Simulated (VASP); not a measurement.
## VASP inputs for ZnO (zincblende)

INCAR

```
PRECFOCK = Fast
ALGO = Normal
NBANDS = 16
ENCUT = 520
PREC = Accurate
NELM = 120
LASPH = .TRUE.
LWAVE = .FALSE.
IBRION = -1
LREAL = .FALSE.
ISMEAR = 0
NSW = 0
HFRCUT = -1
ISTART = 1
LCHARG = .FALSE.
SIGMA = 0.01
AEXX = 0.25
ISIF = 2
GGA = PE
EDIFF = 1E-7
LHFCALC = .TRUE.
```

The run starts from the orbitals of a PBE run on the same cell and mesh.

KPOINTS

```
KPOINTS created by Atomic Simulation Environment
0
Gamma
6 6 6
0 0 0
```

KPOINTS_OPT

```
special points
6
Reciprocal
0.0000000000 0.0000000000 0.0000000000 1
0.5000000000 0.0000000000 0.5000000000 1
0.5000000000 0.2500000000 0.7500000000 1
0.3750000000 0.3750000000 0.7500000000 1
0.5000000000 0.5000000000 0.5000000000 1
0.6250000000 0.2500000000 0.6250000000 1
```

POSCAR

```
Zn O
 1.0000000000000000
     0.0000000000000000    2.2763938182494741    2.2763938182494741
     2.2763938182494741    0.0000000000000000    2.2763938182494741
     2.2763938182494741    2.2763938182494741    0.0000000000000000
 Zn  O
   1   1
Cartesian
  0.0000000000000000  0.0000000000000000 -0.0000000000000000
  1.1381969091247373  1.1381969091247373  1.1381969091247373
```

VASP ran with the recommended PBE PAW datasets (18 valence electrons in the cell).

**Question.** Predict the results.

**Answer.** gap between bands v and c 3.06 eV; least direct gap 3.06 eV; pressure 2.7 GPa.

Band v is the last that the valence electrons fill when counted band by band, and c is the next. Levels in eV from the top of v:

```json
{"point": "Γ", "v−1": "0.00", "v": "0.00", "c": "3.06", "c+1": "16.41"}
{"point": "X", "v−1": "-2.40", "v": "-2.40", "c": "7.63", "c+1": "12.11"}
{"point": "W", "v−1": "-3.11", "v": "-2.45", "c": "9.75", "c+1": "12.20"}
{"point": "K", "v−1": "-3.04", "v": "-1.87", "c": "9.15", "c+1": "11.68"}
{"point": "L", "v−1": "-0.88", "v": "-0.88", "c": "8.22", "c+1": "10.76"}
```
